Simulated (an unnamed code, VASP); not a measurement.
Two plane-wave programs on TePt

```
Pt Te
1.0
     4.11692    0.00000    0.00000
    -2.05846    3.56535    0.00000
     0.00000    0.00000    7.41801
Pt Te
2 2
Direct
  0.33333 0.66667 0.01066
  0.66667 0.33333 0.51066
  0.33333 0.66667 0.36534
  0.66667 0.33333 0.86534
```

Alike in both runs: task electric field gradients; functional PBE; k mesh 9 × 9 × 5; occupations fermi-dirac, width 0.03 eV; no spin polarisation.

|  | VASP | unnamed code |
| --- | --- | --- |
| version | VASP 6.6.1 | unnamed code |
| potentials or method | VASP PAW PBE potentials, release 64 (Pt, Te) | PAW with the unnamed code's default frozen-core files, scalar-relativistic |
| plane-wave cutoff (eV) | 520 | 420 |
| valence electrons in the cell | 32 | 68 |

The unnamed code gave:

* pressure (GPa): 0.0
* rms of the force components (eV/Å): 0.001
* Vzz of the field gradient on the site that differs most (V/Å²): -113.6

Q: Which values does VASP return?

A: Pressure (GPa): -0.2; rms of the force components (eV/Å): 0.004; Vzz of the field gradient on the site that differs most (V/Å²): -128.2.

Atom by atom the forces differ by 0.003 eV/Å (rms over components). The two sets of potentials don't hold the same shells in valence. The unnamed code warned: «gradients_without_spin_orbit».

Spin-orbit coupling is left out, which matters for the levels of Pt, Te.
